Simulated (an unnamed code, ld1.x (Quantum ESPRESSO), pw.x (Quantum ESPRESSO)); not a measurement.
# Equation-of-state test of one PAW potential (selenium)

ld1.x (Quantum ESPRESSO) 7.5 input, shortened:

```
&input
   title='Se', zed=34., rel=1, dft='PW', iswitch=3,
   config='[Ar] 3d10 4s2 4p3 4d-2'
 /
 &inputp
   pseudotype=3, lpaw=.true., tm=.true., lloc=-2, rcloc=1.50,
   nlcc=.false.,
   which_augfun='PSQ', rmatch_augfun_nc=.true.
 /
6
4S  1  0   2.00   0.00  1.45  1.70  0.0
4S  1  0   0.00   3.40  1.45  1.70  0.0
4P  2  1   3.00   0.00  1.50  1.70  0.0
4P  2  1   0.00   0.05  1.50  1.70  0.0
4D  3  2  -2.00   0.35  1.45  1.70  0.0
4D  3  2  -2.00   2.90  1.45  1.70  0.0
 &test
   configts(1)='4s2 4p3'
 /
```

Crystal test: sc Se in pw.x 7.5, no spin, 12³ k-points, Fermi–Dirac smearing 0.01 Ry, cutoffs 40/320 Ry. The reference is all-electron LAPW (unnamed code) with the same functional, mesh and smearing; V0 and B0 come from Birch–Murnaghan fits to the pressures at five volumes. Errors are pseudo minus all-electron; Δ is the rms difference of the E(V) curves that follow from these fits, minima aligned, over ±6 % about the mean V0. Mesh and smearing are coarse, so the numbers serve the comparison and aren't converged zero-temperature values; the lattice is a test structure that the element need not adopt.

All-electron: a0 = 2.771 Å (V0 = 21.28 Å³/atom), B0 = 85.9 GPa.

**Question.** How far does the potential miss the all-electron equation of state?

**Answer.** mean pressure error (GPa): -0.26; a0 (Å): 2.768; a0 error (%): -0.10; B0 error (%): +0.5; Δ (meV/atom): 1.2.

```csv
V (Å³/atom),P all-electron (GPa),P pseudo (GPa)
20.316,4.41,4.12
20.850,1.83,1.55
21.385,-0.42,-0.68
21.920,-2.39,-2.63
22.454,-4.09,-4.32
```

**Question.** At the middle volume, how do free energy and pressure move when the wave cutoff is lowered (ecutrho held at 320 Ry)?

**Answer.**

| cutoff (Ry) | shift of F (meV/atom) | shift of P (GPa) |
| --- | --- | --- |
| 18 | +29.3 | -0.03 |
| 24 | +14.5 | -0.21 |
| 32 | +2.6 | -0.07 |

The run at the middle volume (84 k-points, 7 iterations) took about 6 s on one core of a shared host (Neoverse-V2, 96 threads, 371 GiB, load 55).
